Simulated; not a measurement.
Trial structures of Be₂SO₃: starts and ends

All numbers below come from an electronic-structure code, DFT PBE, scalar-relativistic, plane waves, PAW. Settings: cutoff 420 eV, Γ-centred meshes spaced at most about 0.3 Å⁻¹, and about 0.25 Å⁻¹ or finer for metals (2π included), Gaussian smearing. Collinear spin in cells that started with moments and kept them past the coarse steps, no spin elsewhere.

Each guess was relaxed in cell and atoms at zero pressure, within the symmetry of its start. These are static total energies at zero pressure. Coordination counts O or S atoms around Be (for each partner element, those within 1.25 times its shortest distance or 1.15 times the sum of covalent radii, where it is the nearest in units of that sum or under 1.3; a plus sign parts groups by distance over the sum of covalent radii).

```tsv
guess	made from	start group	V start (Å³/atom)	end group	V end (Å³/atom)	coordination at the end	gap on mesh (eV)	largest moment (μB)	E over the lowest end (meV/atom)
1	CsCu3S2 type	P-3m1	12.8	?	?	?	?	?	?
2	Mg3HgAu2 type	P4/mmm	10.2	P4/mmm	9.0	Be 4+1	0	0.4	283
3	random cell	P6/mmm	10.9	P6/mmm	8.2	Be 6	0	-	225
4	random cell	P6/mmm	10.7	P6/mmm	12.2	Be 3	0	0.0	0
5	ScB2Ir3 type	P6/mmm	11.0	P6/mmm	8.3	Be 6	0	-	457
6	NaFe2O3 type	P-3m1	9.7	P-3m1	7.7	Be 6	0	-	118
```

Guess 1 as it starts:

```
Be S O
1.0
     4.17792    0.00000    0.00000
    -2.08896    3.61818    0.00000
     0.00000    0.00000    5.09567
Be S O
2 1 3
Direct
  0.66667 0.33333 0.77005
  0.33333 0.66667 0.22995
  0.00000 0.00000 0.50000
  0.50000 0.00000 0.00000
  0.50000 0.50000 0.00000
  0.00000 0.50000 0.00000
```

Task: Predict the end of this guess and its energy over the lowest end.

Result: It ends in space group P6/mmm (No. 191), with a = 5.252 Å, c = 3.501 Å, 13.9 Å³/atom and no gap; its coordination is Be 3, with moments up to 2.0 μB. It lies 237 meV/atom over the lowest end, above guess 3 and below guess 2. Counting O or S atoms around Be, this end and the lowest (guess 4) both have Be 3.

```
CELL_PARAMETERS angstrom
5.25222 0.00000 0.00000
-2.62611 4.54855 0.00000
0.00000 0.00000 3.50056
ATOMIC_POSITIONS crystal
Be 0.66667 0.33333 0.00000
Be 0.33333 0.66667 0.00000
S 0.00000 0.00000 0.50000
O 0.50000 0.00000 0.00000
O 0.50000 0.50000 0.00000
O 0.00000 0.50000 0.00000
```

Formation energies are uncorrected and refer to the elements' standard structures at the same level (O₂ as a molecule).

Task: Is the lowest end bound against the elements?

Result: Yes: its formation energy is −1.15 eV/atom. It lies below the elements, which doesn't yet make it stable against other compounds or structures.

The k mesh leaves some 4 meV/atom of noise in the energy of each metallic cell. No dispersion correction is applied, so the spacing and binding between layers, chains or molecules are poorly described (P6/mmm at 12.2 Å³/atom, P-3m1, P6/mmm at 13.9 Å³/atom), and this can change margins and order among such cells. A magnetic state wasn't ruled out in cells without spin, among them P-3m1, P6/mmm at 8.2 Å³/atom, P6/mmm at 8.3 Å³/atom. The reference form of S is held partly by dispersion forces, which this level lacks. Another magnetic order may lie lower. Cells relaxed within their symmetry can be saddle points. A lower structure may well exist outside this small set. Some types were kept out of the candidates beforehand, so the set may lack a known form.

Cost: 6 of the runs behind this (PBE cell relaxation; inputs of 6 atoms) took 2.3 to 4.6 min of wall time each (median 2.7 min), on one thread of Intel Xeon at 2.5 GHz (Skylake/Cascade Lake). Launch command: `dft run input.yaml --threads 1 --pin off --max-ram 2560MiB --backend cpu --events-out ev --progress --plain --runs-dir out`. The hosts were shared with other jobs. The program was a development build.
